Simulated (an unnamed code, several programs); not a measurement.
CaZn₂P₂ built on the CaAl2Si2 prototype, relaxed with r2SCAN in the unnamed code (plane waves, PAW): the symmetry is P-3m1 (No. 164, trigonal); conventional cell a = 4.014 Å, c = 6.811 Å, 19.01 Å³ an atom. Around Ca lie 6 P at 2.93 Å; around Zn lie 4 P at 2.42–2.52 Å; around P lie 4 Zn at 2.42–2.52 Å and 3 Ca at 2.93 Å. The cell was then scaled with its shape and fractional coordinates held, which makes it stiffer than a relaxed compression. (Calculated; spin-unpolarised; the phase may be known or hypothetical.)

```tsv
V (Å³/atom)	E (meV/atom)
17.866	18.50
19.006	0.00
19.576	3.96
20.146	15.04
```

(1) Pass a cubic E = c₀ + c₁u + c₂u² + c₃u³, with u = V − 19.148 Å³, through these points.

(2) Where is the minimum, and what bulk modulus follows?

(3) Predict the energy and the pressure at the withheld volume, 18.436 Å³.

Results:

(1) c₀ = 0.25, c₁ = +3.558, c₂ = 12.419, c₃ = -1.1385 (meV and Å³).

(2) dE/du = 0 at u = -0.141, so V₀ = 19.01 Å³. B = V₀ d²E/dV² = 19.01 × (2c₂ + 6c₃u) = 19.01 × 25.798 = 490 meV/Å³, and 1 meV/Å³ is 0.16022 GPa: 79 GPa. A third-order Birch-Murnaghan fit to all five points gives 19.01 Å³ and 78 GPa.

(3) With u = -0.712: E ≈ 4.42 meV and P = −dE/dV ≈ +2.54 GPa. The run gives 4.37 meV and, from its stress, +2.53 GPa.

Timing: 5 of the runs behind this (r2SCAN single point; inputs of 5 atoms) needed 4.6 to 5.7 s of wall time each (median 5.3 s), on 2 threads of Arm Neoverse V2. Launch command: `dft run input.yaml --threads 2 --pin off --max-ram 3686MiB --backend cpu --events-out ev --progress --plain --runs-dir out`. The hosts were shared, and the unnamed code was a development build.
